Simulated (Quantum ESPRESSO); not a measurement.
# ZnS (F-43m): zone-centre phonons

Aim: the zone-centre modes of ZnS (F-43m).

Calculated with Quantum ESPRESSO 7.5; DFT LDA, scalar-relativistic, plane waves, JTH PAW pseudopotentials.

The database entry behind the starting cell differs from later determinations by our own check (about 0.1 % short), so it need not match the best structure at ambient conditions.

## 1. Starting point

Symmetry: F-43m, No. 216, cubic system. Conventional cell: a = 5.404 Å, b = 5.404 Å, c = 5.404 Å, α = 90.00°, β = 90.00°, γ = 90.00°. Nearest to Zn lie 4 S at 2.34 Å. S has 4 Zn at 2.34 Å nearest. Farther neighbours and most contacts between anions are not listed.

## 2. A probe with smearing

A cheap run with smearing and empty bands tells whether the crystal has a gap, which decides between fixed occupations and smearing later on.

The input, probe.in:

```
&control
   calculation = 'scf'
   prefix = 'x'
   outdir = './tmp'
   pseudo_dir = './pseudo'
   tprnfor = .true.
   tstress = .true.
   verbosity = 'high'
/
&system
   ibrav = 2
   celldm(1) = 10.21207998
   nat = 2
   ntyp = 2
   ecutwfc = 60.0
   ecutrho = 480.0
   occupations = 'smearing'
   smearing = 'gaussian'
   degauss = 0.01
/
&electrons
   conv_thr = 1.0d-07
   mixing_beta = 0.7
   electron_maxstep = 100
/
ATOMIC_SPECIES
 Zn     65.3800  Zn.upf
 S      32.0600  S.upf
ATOMIC_POSITIONS crystal
 Zn     0.250000000   0.250000000   0.250000000
 S      0.000000000   0.000000000   0.000000000
K_POINTS automatic
 6 6 6 0 0 0
```

Launch:

```sh
$ OMP_NUM_THREADS=1 mpirun -n 4 pw.x -nk 4 -in probe.in > probe.out
```

The log of the run:

```text
[banners, grids, parts of the stress and lines that vanish by symmetry left out]
Program PWSCF v.7.5
     file Zn.upf: wavefunction(s)  0S 0P 0P 3D 0D renormalized
     file S.upf: wavefunction(s)  3S 0S 3P 0P renormalized
[...]
kinetic-energy cutoff     =      60.0000  Ry
     charge density cutoff     =     480.0000  Ry
     scf convergence threshold =      1.0E-07
[...]
Exchange-correlation= SLA PW NOGX NOGC
                           (   1   4   0   0   0   0   0)
[...]
24 Sym. Ops. (no inversion) found
[...]
(     0          1          0      )
                  (     0          0          1      )
[...]
(  0.0000000  1.0000000  0.0000000 )
                  (  0.0000000  0.0000000  1.0000000 )
[...]
(     1          0         -1      )
                  (     0          0         -1      )
[...]
(  0.0000000  1.0000000  0.0000000 )
[...]
(    -1          0          1      )
                  (    -1          0          0      )
[...]
(  0.0000000  0.0000000  1.0000000 )
                  (  0.0000000 -1.0000000  0.0000000 )
[...]
number of k points=    16  Gaussian smearing, width (Ry)=  0.0100
[...]
End of self-consistent calculation
[...]
the Fermi energy is     7.2217 ev
!    total energy              =    -302.44043616 Ry
[...]
convergence has been achieved in   8 iterations
[...]
atom    1 type  1   force =     0.00000000   -0.00000000    0.00000000
     atom    2 type  2   force =     0.00000000    0.00000000   -0.00000000
[...]
Total force =     0.000000     Total SCF correction =     0.000000
[...]
total   stress  (Ry/bohr**3)                   (kbar)     P=      -49.75
[...]
XML data file, charge density, pseudopotentials, collected wavefunctions

   JOB DONE.
```

Run time: 3 s. Hardware: 4 MPI ranks of AMD EPYC 9B45 (Zen 5), shared host.

Numbers from this step:

```
volume per atom   : 19.73 Å³
pressure          : -4.975 GPa
gap on the k-mesh : 1.845 eV
```

A gap of 1.8 eV opens on this mesh, so the crystal is taken as an insulator; the start stands at -5.0 GPa.

## 3. Relaxing the cell and atoms

The relaxation runs at a cutoff a fifth above that of the response, since stress converges more slowly with the basis than frequencies do. Forces and stress are brought to rest with tight thresholds.

The input, relax.in:

```
&control
   calculation = 'vc-relax'
   prefix = 'x'
   outdir = './tmp'
   pseudo_dir = './pseudo'
   tprnfor = .true.
   tstress = .true.
   forc_conv_thr = 2.0d-05
   etot_conv_thr = 1.0d-07
   nstep = 40
/
&system
   ibrav = 2
   celldm(1) = 10.21207998
   nat = 2
   ntyp = 2
   ecutwfc = 72
   ecutrho = 576.0
   occupations = 'fixed'
   nbnd = 11
/
&electrons
   conv_thr = 1.0d-11
   mixing_beta = 0.7
   electron_maxstep = 100
/
&ions
/
&cell
   press_conv_thr = 0.2
/
ATOMIC_SPECIES
 Zn     65.3800  Zn.upf
 S      32.0600  S.upf
ATOMIC_POSITIONS crystal
 Zn     0.250000000   0.250000000   0.250000000
 S      0.000000000   0.000000000   0.000000000
K_POINTS automatic
 8 8 8 0 0 0
```

Launch:

```sh
$ OMP_NUM_THREADS=1 mpirun -n 4 pw.x -nk 4 -in relax.in > relax.out
```

The log of the run:

```text
[banners, grids, parts of the stress and lines that vanish by symmetry left out]
[banner, memory and clock lines left out]
Program PWSCF v.7.5

[...]
kinetic-energy cutoff     =      72.0000  Ry
     charge density cutoff     =     576.0000  Ry
     scf convergence threshold =      1.0E-11
[...]
energy convergence thresh.=      1.0E-07
     force convergence thresh. =      2.0E-05
     press convergence thresh. =      2.0E-01
     Exchange-correlation= SLA PW NOGX NOGC
                           (   1   4   0   0   0   0   0)
[...]
24 Sym. Ops. (no inversion) found
[...]
number of k points=    29
[...]
End of self-consistent calculation
[...]
highest occupied, lowest unoccupied level (ev):     6.1952    8.0423
!    total energy              =    -302.44085371 Ry
[...]
convergence has been achieved in  10 iterations
[...]
atom    1 type  1   force =     0.00000000    0.00000000   -0.00000000
     atom    2 type  2   force =     0.00000000    0.00000000    0.00000000
     Total force =     0.000000     Total SCF correction =     0.000000
[...]
total   stress  (Ry/bohr**3)                   (kbar)     P=      -46.67
[...]
number of bfgs steps    =   0
[...]
CELL_PARAMETERS (alat= 10.21207998)
[...]
ATOMIC_POSITIONS (crystal)
Zn               0.2500000000        0.2500000000        0.2500000000
S                0.0000000000        0.0000000000       -0.0000000000
[...]
New effective cutoffs (rho, wfc):  583.11   73.15
[...]
End of self-consistent calculation
[...]
highest occupied, lowest unoccupied level (ev):     6.5269    8.4790
!    total energy              =    -302.44250059 Ry
[...]
convergence has been achieved in  26 iterations
[...]
atom    1 type  1   force =    -0.00000000   -0.00000000    0.00000000
     atom    2 type  2   force =    -0.00000000    0.00000000   -0.00000000
     Total force =     0.000000     Total SCF correction =     0.000000
[...]
total   stress  (Ry/bohr**3)                   (kbar)     P=      -30.07
[...]
number of bfgs steps    =   1
[...]
CELL_PARAMETERS (alat= 10.21207998)
[...]
ATOMIC_POSITIONS (crystal)
Zn               0.2500000000        0.2500000000        0.2500000000
S               -0.0000000000       -0.0000000000        0.0000000000
[...]
New effective cutoffs (rho, wfc):  597.35   74.94
[...]
End of self-consistent calculation
[...]
highest occupied, lowest unoccupied level (ev):     7.0472    9.1608
!    total energy              =    -302.44351607 Ry
[...]
convergence has been achieved in  27 iterations
[...]
atom    1 type  1   force =     0.00000000    0.00000000    0.00000000
     atom    2 type  2   force =     0.00000000   -0.00000000    0.00000000
     Total force =     0.000000     Total SCF correction =     0.000000
[...]
total   stress  (Ry/bohr**3)                   (kbar)     P=       -1.29
[...]
number of bfgs steps    =   2
[...]
CELL_PARAMETERS (alat= 10.21207998)
[...]
ATOMIC_POSITIONS (crystal)
[...]
New effective cutoffs (rho, wfc):  597.98   75.02
[...]
End of self-consistent calculation
[...]
highest occupied, lowest unoccupied level (ev):     7.0705    9.1913
!    total energy              =    -302.44351767 Ry
[...]
convergence has been achieved in  28 iterations
[...]
atom    1 type  1   force =     0.00000000    0.00000000   -0.00000000
     atom    2 type  2   force =     0.00000000    0.00000000    0.00000000
     Total force =     0.000000     Total SCF correction =     0.000000
[...]
total   stress  (Ry/bohr**3)                   (kbar)     P=        0.08
[...]
number of bfgs steps    =   3
[...]
CELL_PARAMETERS (alat= 10.21207998)
[...]
ATOMIC_POSITIONS (crystal)
[...]
New effective cutoffs (rho, wfc):  597.94   75.01
[...]
End of self-consistent calculation
[...]
highest occupied, lowest unoccupied level (ev):     7.0690    9.1894
!    total energy              =    -302.44351768 Ry
[...]
convergence has been achieved in  21 iterations
[...]
atom    1 type  1   force =     0.00000000    0.00000000    0.00000000
     atom    2 type  2   force =     0.00000000    0.00000000   -0.00000000
     Total force =     0.000000     Total SCF correction =     0.000000
[...]
total   stress  (Ry/bohr**3)                   (kbar)     P=       -0.00
[...]
bfgs converged in   5 scf cycles and   4 bfgs steps
[...]
End of BFGS Geometry Optimization
     Final enthalpy           =    -302.4435176824 Ry
     File ./tmp/x.bfgs deleted, as requested
[...]
CELL_PARAMETERS (alat= 10.21207998)
[...]
ATOMIC_POSITIONS (crystal)
Zn               0.2500000000        0.2500000000        0.2500000000
S                0.0000000000       -0.0000000000        0.0000000000
[...]
Final scf calculation at the relaxed structure.
[...]
kinetic-energy cutoff     =      72.0000  Ry
     charge density cutoff     =     576.0000  Ry
     scf convergence threshold =      1.0E-13
[...]
press convergence thresh. =      2.0E-01
     Exchange-correlation= SLA PW NOGX NOGC
                           (   1   4   0   0   0   0   0)
[...]
24 Sym. Ops. (no inversion) found
[...]
number of k points=    29
[...]
c_bands:  1 eigenvalues not converged
     c_bands:  5 eigenvalues not converged
[...]
End of self-consistent calculation
[...]
highest occupied, lowest unoccupied level (ev):     7.0690    9.1894
!    total energy              =    -302.44351473 Ry
[...]
convergence has been achieved in  14 iterations
[...]
atom    1 type  1   force =    -0.00000000   -0.00000000   -0.00000000
     atom    2 type  2   force =    -0.00000000   -0.00000000    0.00000000
     Total force =     0.000000     Total SCF correction =     0.000000
[...]
total   stress  (Ry/bohr**3)                   (kbar)     P=       -0.05
[...]
XML data file, charge density, pseudopotentials, collected wavefunctions
```

Elapsed: 36 s, on 4 MPI ranks.

Relaxation path:

```
step  energy less that of the first step (eV)  largest force (eV/Å)  pressure (GPa)  volume (Å³)
   1                                   0.0000                0.0000           -4.67        39.45
   2                                  -0.0224                0.0000           -3.01        38.52
   3                                  -0.0362                0.0000           -0.13        37.15
   4                                  -0.0362                0.0000            0.01        37.09
   5                                  -0.0362                0.0000            0.00        37.10
   6                                  -0.0362                0.0000           -0.01        37.10
```

```
conventional cell, symmetrised  before  after  change
                         a (Å)   5.404  5.294  -2.0 %
                         b (Å)   5.404  5.294  -2.0 %
                         c (Å)   5.404  5.294  -2.0 %
              volume (Å³/atom)   19.73  18.55  -6.0 %
```

Final coordinates:

```
CELL_PARAMETERS angstrom
-2.64710 0.00000 2.64710
0.00000 2.64710 2.64710
-2.64710 2.64710 0.00000
ATOMIC_POSITIONS crystal
Zn 0.25000 0.25000 0.25000
S 0.00000 0.00000 0.00000
```

The last row of the table of steps is pw.x's closing run on a basis chosen anew for the final cell, so its energy can jump.

Numbers from this step:

```yaml
volume_per_atom: 18.55 Å³
pressure: -0.005 GPa
gap_on_the_k_mesh: 2.120 eV
```

The volume changes by -6.0 % from the cell with which this run began.

## 4. Self-consistent run for the response

The response is built on this ground state, so it is converged far tighter than an energy would need. With a gap, occupations are fixed, which also allows the response to an electric field.

The input, scf.in:

```
&control
   calculation = 'scf'
   prefix = 'x'
   outdir = './tmp'
   pseudo_dir = './pseudo'
   tprnfor = .true.
   tstress = .true.
/
&system
   ibrav = 2
   celldm(1) = 10.0045985
   nat = 2
   ntyp = 2
   ecutwfc = 60.0
   ecutrho = 480.0
   occupations = 'fixed'
   nbnd = 11
/
&electrons
   conv_thr = 1.0d-12
   mixing_beta = 0.7
   electron_maxstep = 100
/
ATOMIC_SPECIES
 Zn     65.3800  Zn.upf
 S      32.0600  S.upf
ATOMIC_POSITIONS crystal
 Zn     0.250000000   0.250000000   0.250000000
 S      0.000000000   0.000000000   0.000000000
K_POINTS automatic
 8 8 8 0 0 0
```

Launch:

```sh
$ OMP_NUM_THREADS=1 mpirun -n 4 pw.x -nk 4 -in scf.in > scf.out
```

The log of the run:

```text
[banners, grids, parts of the stress and lines that vanish by symmetry left out]
[banner, memory and clock lines left out]
Program PWSCF v.7.5

[...]
kinetic-energy cutoff     =      60.0000  Ry
     charge density cutoff     =     480.0000  Ry
     scf convergence threshold =      1.0E-12
[...]
Exchange-correlation= SLA PW NOGX NOGC
                           (   1   4   0   0   0   0   0)
[...]
24 Sym. Ops. (no inversion) found
[...]
number of k points=    29
[...]
End of self-consistent calculation
[...]
highest occupied, lowest unoccupied level (ev):     7.0692    9.1894
!    total energy              =    -302.44335216 Ry
[...]
convergence has been achieved in  12 iterations
[...]
atom    1 type  1   force =     0.00000000   -0.00000000    0.00000000
     atom    2 type  2   force =     0.00000000    0.00000000   -0.00000000
     Total force =     0.000000     Total SCF correction =     0.000000
[...]
total   stress  (Ry/bohr**3)                   (kbar)     P=       -0.51
[...]
XML data file, charge density, pseudopotentials, collected wavefunctions
```

Run time: 4.1 s. Hardware: 4 MPI ranks; 16 s of CPU time.

Read from the output:

| Property | Result |
| --- | --- |
| pressure | -0.05100 GPa |

The cell stands at -0.051 GPa, close enough for phonons.

[end of part 1 of 4]

[Host names and launcher messages were left out of these logs when they were recorded.]

[Logs are printed without paths, hosts, clocks, repeated set-up lines and the standing remarks that a program may print on its own settings, such as how far it seeks lower states.]

[Hosts, paths, dates, database ids (printed as entryN), source tags and the programs' standing remarks are cut or masked in the printed files.]
